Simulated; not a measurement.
# B: a trial structure relaxed, part 2 of 2

Where does this trial cell of B go when cell and atoms are let free?

DFT PBE, scalar-relativistic, plane waves, PAW. The steps go on from the part before.

### Step 4. Relaxation on the finer mesh

The end of the coarse run is made exact in the group found at a tolerance of 0.06 Å and reduced to its primitive cell.

input.yaml reads:

```yaml
crystal:
  lattice:
    - [2.6486414876, -1.6675209486, 0.0]
    - [2.6486414876, 1.6675209486, 0.0]
    - [0.0, 0.0, 2.981870928]
  atoms:
    - { symbol: B, position: [0.8139625603, 0.5136007489, 0.75] }
    - { symbol: B, position: [0.1860374397, 0.4863992511, 0.25] }
    - { symbol: B, position: [0.5136007489, 0.8139625603, 0.25] }
    - { symbol: B, position: [0.4863992511, 0.1860374397, 0.75] }
basis:
  ecutwfc: 420
kpoints:
  mp_grid: { grid: [16, 16, 16] }
hamiltonian:
  xc: pbe
scf:
  occupations: { method: gaussian, width: 0.1 }
output:
  forces: true
  stress: true
  eigenvalues: true
relax:
  adjacent_minimum: "off"
  f_tol: 0.01
  max_steps: 80
  cell: { stress_tol: 0.05 }
```

Run with:

```bash
$ dft run input.yaml --threads 1 --pin off --max-ram 2560MiB --backend cpu --events-out ev --progress --plain --runs-dir out
```

Output, cut to the lines that bear on the results:

```text
Warning: RAYON_NUM_THREADS=1 ignored (pool sized by the plan → 1); use --threads N
[...]
Pseudopotentials: kind: paw
Pseudopotential: B, paw, valence charge 3, recommended cutoff 420 eV (normal), B.paw
Functional definition: PBE
[...]
Crystal: 4 atoms, lattice volume = 26.340 Å³
Basis set: ecut = 420 eV, 529 PW (Γ), exchange–correlation on 48×48×40 points (8 copies of the dense FFT grid, shifted against one another)
Bands: 10, of which v1, the nominal top of the filled ones, is band 6 counted from 1 (5 counted from 0)
Symmetry: 8 space group operations
Space group: Cmcm (ITA 63), of the structure as read, at distance tolerance 3.0e-5 Å
k-points: 657 of 4096
[...]
SCF iter   1: F=—  HF=-622.602909 eV  |F-HF|=—  |Δ(HF+E_count)|=         —  Δρ=1.22e-2  dr2=4.55e-2  ethr=1.77e-3  ⟨swp⟩=5.1  Hψ=39593  notcnv=0
[...]
       -0.001092       0.000000       0.000000
        0.000000      -0.001158       0.000000
        0.000000       0.000000      -0.001927
  P = ⅓ Tr σ = -0.0014 GPa (-0.014 kbar)
--- Band table (eV; the first three rows and the last of 657) ---
  k-point 0: bands = ["-5.7030", "4.5596", "6.5249", "7.3332", "8.0425", "10.2037", "12.3487", "14.4419", "14.6853", "17.4018"]
[...]
--- Relaxed structure (7 steps of the walk, 6 accepted, 2 SCFs on fresh bases) ---
  F+E_penalty+E_count = -622.58373420 eV   max|allowed force component| = 1.475e-5 eV/Å   (the final SCF, on the basis selected at the relaxed cell)
  cell:  # Å, volume = 26.3335 Å³
    - [2.6527980032860192, -1.6637190960601198, 0.0]
    - [2.6527980032860192, 1.6637190960601198, 0.0]
    - [0.0, 0.0, 2.9832861192895956]
  atoms:
    - { symbol: B, position: [0.8147863906230125, 0.5118694463500911, 0.7500000000000001] }
    - { symbol: B, position: [0.1852136093769875, 0.48813055364990876, 0.25] }
    - { symbol: B, position: [0.5118694463500911, 0.8147863906230125, 0.25] }
    - { symbol: B, position: [0.48813055364990876, 0.1852136093769875, 0.7500000000000001] }
```

It took 3.8 min on 1 thread of AMD EPYC (Zen 3), shared host; peak memory 0.5 GiB.

Step by step:

```
step  E - E(step 1) (eV/cell)  largest force component (eV/Å)  pressure (GPa)  volume (Å³)
   1                   0.0000                          0.0545            0.12        26.34
   2                  -0.0007                          0.0298            0.12        26.32
   3                  -0.0009                          0.0145            0.11        26.33
   4                  -0.0009                          0.0337            0.01        26.33
   5                  -0.0009                          0.0046            0.03        26.33
   6                  -0.0009                          0.0000            0.00        26.33
   7                  -0.0009                          0.0000            0.00        26.33
   8                  -0.0009                          0.0000            0.00        26.33
   9                  -0.0009                          0.0000            0.00        26.33
```

Step 1 is the start. Steps 7, 9 each repeat the geometry before them on a plane-wave basis chosen anew, so the energy can jump there without any move. Step 4 was tried and not accepted.

Lengths and angles in the start's conventional setting:

|  | before | after | change |
| --- | --- | --- | --- |
| a (Å) | 5.297 | 5.306 | +0.2 % |
| b (Å) | 3.335 | 3.327 | -0.2 % |
| c (Å) | 2.982 | 2.983 | 0.0 % |
| volume (Å³/atom) | 6.58 | 6.58 | 0.0 % |
| shortest distance (Å) | 1.735 | 1.733 | -0.1 % |
| space group (0.01 Å) | Cmcm | Cmcm | same |

The run keeps the 8 symmetry operations of the start, so it could not have lowered the symmetry.

### Step 5. The same system, input altered

input.yaml reads:

```yaml
crystal:
  lattice:
    - [2.6527980033, -1.6637190961, 0.0]
    - [2.6527980033, 1.6637190961, 0.0]
    - [0.0, 0.0, 2.9832861193]
  atoms:
    - { symbol: B, position: [0.8147863906, 0.5118694464, 0.75] }
    - { symbol: B, position: [0.1852136094, 0.4881305536, 0.25] }
    - { symbol: B, position: [0.5118694464, 0.8147863906, 0.25] }
    - { symbol: B, position: [0.4881305536, 0.1852136094, 0.75] }
basis:
  ecutwfc: 420
kpoints:
  mp_grid: { grid: [16, 15, 17] }
hamiltonian:
  xc: pbe
scf:
  occupations: { method: gaussian, width: 0.1 }
  max_iter: 50
output:
  forces: true
  eigenvalues: true
  stress: true
```

Run with:

```bash
$ dft run input.yaml --threads 1 --pin off --max-ram 2560MiB --backend cpu --events-out ev --progress --plain --runs-dir out
```

Output, cut to the lines that bear on the results:

```text
Warning: crystal.symmetry: narrowed to the stabiliser of the k-point mesh — unitary ops 8 → 4; excluded 4 operations that carry a point of the 16×15×17 mesh (shift [0, 0, 0]) off the mesh (the run samples exactly the mesh kpoints.mp_grid names, as under crystal.symmetry.detect: false, and [...]
Warning: RAYON_NUM_THREADS=1 ignored (pool sized by the plan → 1); use --threads N
[...]
Pseudopotentials: kind: paw
Pseudopotential: B, paw, valence charge 3, recommended cutoff 420 eV (normal), B.paw
Functional definition: PBE
[...]
Crystal: 4 atoms, lattice volume = 26.334 Å³
Basis set: ecut = 420 eV, 529 PW (Γ), exchange–correlation on 48×48×40 points (8 copies of the dense FFT grid, shifted against one another)
Bands: 10, of which v1, the nominal top of the filled ones, is band 6 counted from 1 (5 counted from 0)
Symmetry: 4 space group operations
k-points: 1089 of 4080
[...]
SCF iter   1: F=—  HF=-622.602832 eV  |F-HF|=—  |Δ(HF+E_count)|=         —  Δρ=1.19e-2  dr2=4.33e-2  ethr=1.77e-3  ⟨swp⟩=5.2  Hψ=66106  notcnv=0
[...]
SCF iter   6: F=-622.583737 eV  HF=-622.583737 eV  |F-HF|=4.25e-11  |Δ(HF+E_count)|=   3.30e-9  Δρ=1.40e-6  dr2=2.94e-10  ethr=1.03e-10  ⟨swp⟩=1.9  Hψ=36634  notcnv=0
the search or the solves at the SCF's close seem to have found levels that the self-consistency loop had missed (the run counts 2). By its estimate they hold under 1e-12 electrons; where the run keeps them, the occupations were computed again with them
[...]
SCF converged after 6 iterations
Free energy (F): -622.583737 eV
[...]
E sigma→0 (E₀):  -622.583460 eV
Entropy (-TS):   -0.000555 eV (-0.139 meV/atom)
Fermi energy:    11.838186 eV
[...]
--- Forces (eV/Å), atoms counted from 1 ---
  atom   1  B     -0.00143295    -0.00130471    -0.00000000
  atom   2  B      0.00143295     0.00130471     0.00000000
  atom   3  B     -0.00130383     0.00110496    -0.00000000
  atom   4  B      0.00130383    -0.00110496     0.00000000
[...]
--- Stress (GPa, compression-positive) ---
       -0.032291      -0.006803      -0.000000
       -0.006803      -0.018190       0.000000
       -0.000000       0.000000       0.063395
  P = ⅓ Tr σ = 0.0043 GPa (0.043 kbar)
--- Band table (eV; the first three rows and the last of 1089) ---
  k-point 0: bands = ["-5.7031", "4.5595", "6.5247", "7.3333", "8.0422", "10.2041", "12.3486", "14.4419", "14.6854", "17.4016"]
[...]
```

It took 43 s on 1 thread of AMD EPYC (Zen 3), shared host; peak memory 0.58 GiB.

### Step 6. Can this result be trusted?

This run ends as converged, with warnings (symmetry narrowed by mesh). Its log warns: «crystal.symmetry: narrowed to the stabiliser of the k-point mesh — unitary ops 8 → 4; excluded 4 operations that carry a point of the 16×15×17 mesh (shift [0, 0 ...»

The suspect setting: kpoints.mp_grid.grid is [16, 15, 17]. The risk: uneven k-mesh. Here it did no harm, as the sound run's energy shows (within 1 meV an atom).

To undo it: set kpoints.mp_grid.grid to [16, 16, 16].

| run | ending | energy change | pressure (GPa) | gap (eV) | force (eV/Å) | cycles | time |
| --- | --- | --- | --- | --- | --- | --- | --- |
| step 4 | converged | 0 | 0.0 | 0.00 | 0.00 | - | 3.8 min |
| altered | converged | 0.0 meV/atom | 0.0 | 0.00 | 0.00 | 6 | 43 s |

Changing the k-point mesh hardly moves the energy: 0.0 meV/atom.

### Step 7. Summary of results

The summary covers parts 1 to 2. Changes of volume or cell count from the first structure of part 1.

```
                              quantity                                                                      value
symmetry at the end (tolerance 0.05 Å)                                                  space group Cmcm (No. 63)
                     conventional cell  a = 5.306 Å, b = 3.327 Å, c = 2.983 Å, α = 90.00°, β = 90.00°, γ = 90.00°
                                volume                                                               6.58 Å³/atom
        energy over the standard state                                                              +0.27 eV/atom
                       gap on the mesh                                                               none (metal)
```

What this shows: The symmetry goes from space group C222_1 (No. 20) to space group Cmcm (No. 63), and the volume per atom shrinks by 2.7 % from the first guess. It lies above the element's standard state, so it is metastable at best. No finished test with a distortion of lower symmetry is shown, so the end may be a saddle point.
